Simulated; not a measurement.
Computed with an electronic-structure code, DFT PBE, scalar-relativistic, plane waves, PAW. Settings: cutoff 420 eV, Γ-centred meshes spaced at most about 0.3 Å⁻¹, and about 0.25 Å⁻¹ or finer for metals (2π included), Gaussian smearing. Spin is collinear in cells that carry moments; the others ran without spin or lost their moments.

These are static total energies at zero pressure.

Two relaxed structures of V3Se4F:

1. (parallel moments up to 0.4 μB)

```yaml
crystal:
  lattice:
    - [3.08733, 0.00000, 0.00000]
    - [0.00000, 3.08733, 0.00000]
    - [0.00000, 0.00000, 12.74726]
  atoms:
    - { symbol: V, position: [0.50000, 0.50000, 0.24777] }
    - { symbol: V, position: [0.50000, 0.50000, 0.75223] }
    - { symbol: V, position: [0.50000, 0.50000, 0.50000] }
    - { symbol: Se, position: [0.00000, 0.00000, 0.86031] }
    - { symbol: Se, position: [0.00000, 0.00000, 0.13969] }
    - { symbol: Se, position: [0.00000, 0.00000, 0.38010] }
    - { symbol: Se, position: [0.00000, 0.00000, 0.61990] }
    - { symbol: F, position: [0.50000, 0.50000, 0.00000] }
```

2. (no moments)

```yaml
crystal:
  lattice:
    - [4.19418, 0.00000, 0.00000]
    - [-2.09709, 3.63226, 0.00000]
    - [0.00000, 0.00000, 9.08349]
  atoms:
    - { symbol: V, position: [0.00000, 0.00000, 0.50000] }
    - { symbol: V, position: [0.00000, 0.00000, 0.23073] }
    - { symbol: V, position: [0.00000, 0.00000, 0.76926] }
    - { symbol: Se, position: [0.33333, 0.66667, 0.83424] }
    - { symbol: Se, position: [0.66667, 0.33333, 0.16576] }
    - { symbol: Se, position: [0.33333, 0.66667, 0.38702] }
    - { symbol: Se, position: [0.66667, 0.33333, 0.61298] }
    - { symbol: F, position: [0.00000, 0.00000, 0.00000] }
```

Question: Which form is favoured at zero pressure, and by what margin per atom?

Answer: Cell 2 is lower, by 150 meV/atom. Cell 1 has space group P4/mmm (No. 123), 15.2 Å³/atom and no gap on its mesh; cell 2 has space group P-3m1 (No. 164), 17.3 Å³/atom and no gap. Counting F or Se atoms around V (for each partner element, those within 1.25 times its shortest distance or 1.15 times the sum of covalent radii, where it is the nearest in units of that sum or under 1.3; a slash parts the counts of unlike sites), cell 1 has V 8 and cell 2 has V 6/7. Their magnetic states differ too. The lower one is the more open, so pressure narrows the difference. Both come from invented guesses. The lowest form computed is the arrangement of cell 2 with parallel moments up to 1.8 μB, with smaller opposite ones on Se (P-3m1), 60 meV/atom below it.

No Hubbard U is applied to the 3d shell of V. The magnetic state reached may not be the lowest. Cells relaxed within their symmetry can be saddle points. Some structure types and database cells were kept out of the candidates from the start, so a known form may be missing.
